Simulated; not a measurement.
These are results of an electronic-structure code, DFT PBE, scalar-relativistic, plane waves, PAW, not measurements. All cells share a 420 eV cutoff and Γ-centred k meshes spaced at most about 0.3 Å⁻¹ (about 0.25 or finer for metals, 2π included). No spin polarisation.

Each guess is relaxed in cell and atoms at zero pressure, on a coarse mesh first where it starts far from rest and then on a converged one. The steps can't lower the symmetry of the start, but it can rise. Energies are static (0 K, no zero-point motion).

Two unrelaxed guesses for Ca2Zr2N:

A.

```yaml
crystal:
  lattice:
    - [4.02842, 0.00000, 0.00000]
    - [-2.01421, 3.48871, 0.00000]
    - [0.00000, 0.00000, 6.73920]
  atoms:
    - { symbol: Ca, position: [0.00000, 0.00000, 0.74651] }
    - { symbol: Ca, position: [0.00000, 0.00000, 0.25349] }
    - { symbol: Zr, position: [0.33333, 0.66667, 0.50000] }
    - { symbol: Zr, position: [0.66667, 0.33333, 0.50000] }
    - { symbol: N, position: [0.00000, 0.00000, 0.50000] }
```

B.

```yaml
crystal:
  lattice:
    - [4.00786, 0.00000, 0.00000]
    - [-2.00393, 3.47091, 0.00000]
    - [0.00000, 0.00000, 6.58856]
  atoms:
    - { symbol: Ca, position: [0.33333, 0.66667, 0.63690] }
    - { symbol: Ca, position: [0.66667, 0.33333, 0.36310] }
    - { symbol: Zr, position: [0.33333, 0.66667, 0.24050] }
    - { symbol: Zr, position: [0.66667, 0.33333, 0.75950] }
    - { symbol: N, position: [0.00000, 0.00000, 0.00000] }
```

Question: Where do they end, and which end is lower?

Answer: B ends lower, by 0.87 eV/atom. A: P6/mmm at 18.9 Å³/atom → P6/mmm at 30.2 Å³/atom; B: P-3m1 at 18.3 Å³/atom → P-3m1 at 23.9 Å³/atom. Counting Ca or Zr atoms around N (for each partner element, those within 1.25 times its shortest distance or 1.15 times the sum of covalent radii, where it is the nearest in units of that sum or under 1.3), the end of A has N 8 and the end of B has N 6. End of A. Conventional cell: a = 4.410 Å, c = 8.952 Å. Ca has 1 N at 2.37 Å and 6 Zr at 3.48 Å; Zr is surrounded by 3 Zr at 2.55 Å, 3 N at 2.55 Å and 6 Ca at 3.48 Å; around N lie 2 Ca at 2.37 Å and 6 Zr at 2.55 Å. End of B. Conventional cell: a = 3.438 Å, c = 11.657 Å. Around Ca lie 6 Ca at 3.44 Å, 3 Zr at 3.60 Å and 3 Ca at 3.88 Å; Zr is surrounded by 3 N at 2.30 Å, 3 Zr at 3.05 Å, 6 Zr at 3.44 Å and 3 Ca at 3.60 Å; N has 6 Zr at 2.30 Å.

Ends held by symmetry can be saddle points. A magnetic state wasn't ruled out in cells without spin, among them P-3m1, P6/mmm.
